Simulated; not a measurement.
This LiW structure is the end of a relaxation. The cell was found from a structure generator's guess, not taken from experiment.

Theory: DFT PBE, scalar-relativistic, plane waves, PAW. Cutoff 420 eV, Γ-centred mesh, Gaussian smearing, no spin polarisation.

```
Li W
1.0
     4.49794    0.00000    0.00000
    -2.24897    3.89533    0.00000
     0.00000    0.00000    2.91549
Li W
2 2
Cartesian
  0.0000 0.0000 2.8766
  0.0000 0.0000 1.4188
  0.0000 2.5969 0.7678
  2.2490 1.2984 2.2255
```

Formation energies are uncorrected and refer to the elements' standard structures at the same level.

Q: What space group does it have?

A: P6_3mc (No. 186). Conventional cell: a = 4.498 Å, c = 2.915 Å. Li is surrounded by 2 Li at 1.46 Å and 6 W at 2.68–2.72 Å; around W lie 6 Li at 2.68–2.72 Å and 8 W at 2.92–2.98 Å.

Q: How far does it lie from the elements in energy?

A: +1.19 eV/atom. It can't be a ground state, since the elements alone are lower.

Q: Is it a metal?

A: Yes, bands cross the Fermi level on the 12×12×16 mesh.

The last run used a 12×12×16 mesh (in the run's order of axes) for its 4-atom cell and Gaussian smearing of 0.10 eV. These runs have no spin–orbit coupling, which can matter for W. Symmetry constrained the relaxation, so the result can be a saddle point.

Wall times with 4 atoms in the input, where recorded: PBE single point, 2.8 s; PBE cell relaxation (3 runs), 17 s to 2 min each. They ran on one thread of Arm Neoverse V1. Launch command: `dft run input.yaml --threads 1 --pin off --max-ram 2048MiB --backend cpu --events-out ev --progress --plain --runs-dir out`. This isn't a like-for-like benchmark. The hosts were shared, and the program was a development build.
